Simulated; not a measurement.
Input

```yaml
crystal:
  lattice:
    - [-1.3978609273, 1.3978609273, 1.3978609273]
    - [1.3978609273, -1.3978609273, 1.3978609273]
    - [1.3978609273, 1.3978609273, -1.3978609273]
  atoms:
    - { symbol: Cu, position: [0.0, 0.0, 0.0] }
hamiltonian:
  xc: lda
  pseudopotentials:
    kind: paw
    paw:
      Cu: "pseudopotentials/Cu.paw"
basis:
  ecutwfc: 420
  fft_grid_basis: typed
kpoints:
  mp_grid: { grid: [26, 26, 26], shift: [0, 0, 0] }
magnetization:
  spin_polarized: false
scf:
  occupations: { method: fermi_dirac, width: 0.1 }
output:
  write_density: true
  write_potential: true
  elf: true
  volumetric_format: npy
```

Output

```
Warning: the record states the generating functional pbe (its physics header spells it `PBE`), which answers neither for hamiltonian.xc's functional nor for the lda family's — results may be inconsistent (PPs are generated against a specific XC)
Engine: dft, x86_64-unknown-linux-gnu
Pseudopotentials: kind: paw
Pseudopotential: Cu, paw, valence charge 19, recommended cutoff 420 eV (normal) 
Functional definition: SPW92
  exchange = slater_x
  correlation = pw_c
Crystal: 1 atoms, lattice volume = 10.926 Å³
Basis set: ecut = 420 eV, 201 PW (Γ)
Bands: 14, of which v1, the nominal top of the filled ones, is band 10 counted from 1 (9 counted from 0)
Symmetry: 48 space group operations
Space group: Im-3m (ITA 229), of the structure as read, at distance tolerance 2.2e-5 Å
k-points: 511 of 17576
Non-local potential: Cu, projectors of the file, l = 0: 3, l = 1: 2, l = 2: 3, l = 3: 1
PAW form: soft (Blöchl's): semilocal exchange-correlation on the pseudo side does not see the compensation charge
PAW frozen core: Cu, regenerated for the run's functional, and the local potential with it (the file was generated under x = pbe(κ = 0.804, μ = 0.2195149727645171), c = pbe(β = 0.06672455060314922))
PAW one-centre angular grid: Cu, 590 points (default); XC on 64 Gauss nodes
Initial density: superposition of atomic densities (neutral atoms: chi_scale 0, normalization atom), corrected by the library's trained network
Initial wavefunctions: pseudopotential atomic-orbital guess
Functional: x = slater, c = lda
SCF iter   1: F=—  HF=-6555.693222 eV  |F-HF|=—  |Δ(HF+E_count)|=         —  Δρ=2.43e-2  dr2=2.85e-2  ethr=1.77e-3  ⟨swp⟩=5.4  Hψ=36204  notcnv=0
SCF iter   2: F=—  HF=-6555.685741 eV  |F-HF|=—  |Δ(HF+E_count)|=   7.48e-3  Δρ=2.08e-3  dr2=3.64e-4  ethr=1.50e-4  ⟨swp⟩=2.7  Hψ=15890  notcnv=0  defer=93
SCF iter   3: F=—  HF=-6555.685678 eV  |F-HF|=—  |Δ(HF+E_count)|=   6.29e-5  Δρ=1.55e-3  dr2=6.88e-5  ethr=1.92e-6  ⟨swp⟩=2.1  Hψ=10106  notcnv=0  defer=93
SCF iter   4: F=—  HF=-6555.685721 eV  |F-HF|=—  |Δ(HF+E_count)|=   4.30e-5  Δρ=3.48e-5  dr2=9.73e-8  ethr=3.62e-7  ⟨swp⟩=1.1  Hψ=7240  notcnv=0  defer=93
iter 5 did not close the SCF: its close was put off for the readings that it lacked (scf_convergence_deferred on its scf_iter line)
SCF iter   5: F=-6555.685721 eV  HF=-6555.685721 eV  |F-HF|=7.91e-11  |Δ(HF+E_count)|=   6.99e-8  Δρ=3.35e-6  dr2=2.04e-10  ethr=5.12e-10  ⟨swp⟩=2.1  Hψ=12061  notcnv=0  defer=93
SCF iter   6: F=-6555.685721 eV  HF=-6555.685721 eV  |F-HF|=4.18e-11  |Δ(HF+E_count)|=  1.75e-10  Δρ=3.40e-7  dr2=2.39e-12  ethr=1.07e-12  ⟨swp⟩=2.0  Hψ=21564  notcnv=0
SCF 1 converged in 6 iterations: F = -6555.685721 eV  dr2 = 2.39e-12
SCF converged after 6 iterations
Free energy (F): -6555.685721 eV
Harris-Foulkes:  -6555.685721 eV  (|F-HF|=4.18e-11)
Internal energy: -6555.675365 eV  (E = F + TS)
E sigma→0 (E₀):  -6555.680543 eV
Entropy (-TS):   -0.010356 eV (-10.356 meV/atom)
Fermi energy:    18.082550 eV
--- Per-component energies (eV) ---
  E_band       = -335.171966
  E_kinetic    = 301.535469
  E_local      = -3907.973423  (includes V_loc(G=0)·N_el)
  E_nonlocal   = 393.575808
  E_hartree    = 1722.414628
  E_xc         = -89.860901
  E_vxc        = -116.555817  (∫ρ·V_xc dr)
  E_paw        = -1592.482142  (= ΣΔE_a)
  E_vpaw       = -450.583580  (= ΣTr[D̂ρ^β])
  E_aug_tail   = 0.000216  (compensation charges beyond the density's cutoff)
  E_ewald      = -3383.334679
  E_core_change = 0.449660  (= ΣΔE_core)
  E_smearing   = -0.010356  (= −TS)
  E_closure    = -0.000000  (closes the sum)
  Σ components = -6555.685721   (vs F -6555.685721, Δ=0.00e0)
--- Band table (eV; the first three rows and the last of 511) ---
  k-point 0: bands = ["-93.8774", "-51.6063", "-51.6063", "-51.6063", "8.0437", "14.6865", "14.6865", "14.6865", "15.8581", "15.8581", "44.0000", "44.0000", "44.0000", "47.7490"]
  k-point 1: bands = ["-93.8770", "-51.6086", "-51.6071", "-51.6063", "8.1043", "14.6741", "14.6861", "14.7116", "15.8455", "15.8590", "43.3133", "43.8522", "43.8524", "46.7759"]
  k-point 2: bands = ["-93.8761", "-51.6152", "-51.6095", "-51.6062", "8.2851", "14.6379", "14.6835", "14.7860", "15.8111", "15.8619", "41.6583", "43.3239", "43.4814", "45.4484"]
  k-point 510: bands = ["-93.8367", "-51.7224", "-51.7224", "-51.7224", "12.9554", "12.9554", "16.4955", "16.4955", "16.4955", "26.5039", "26.5039", "26.5039", "32.3973", "32.3973"]
```

The run behind this needed 3 s (wall time) on 2 threads of AMD EPYC 7R13 (Zen 3). The host was shared, so the time is rough. The program was a development build.
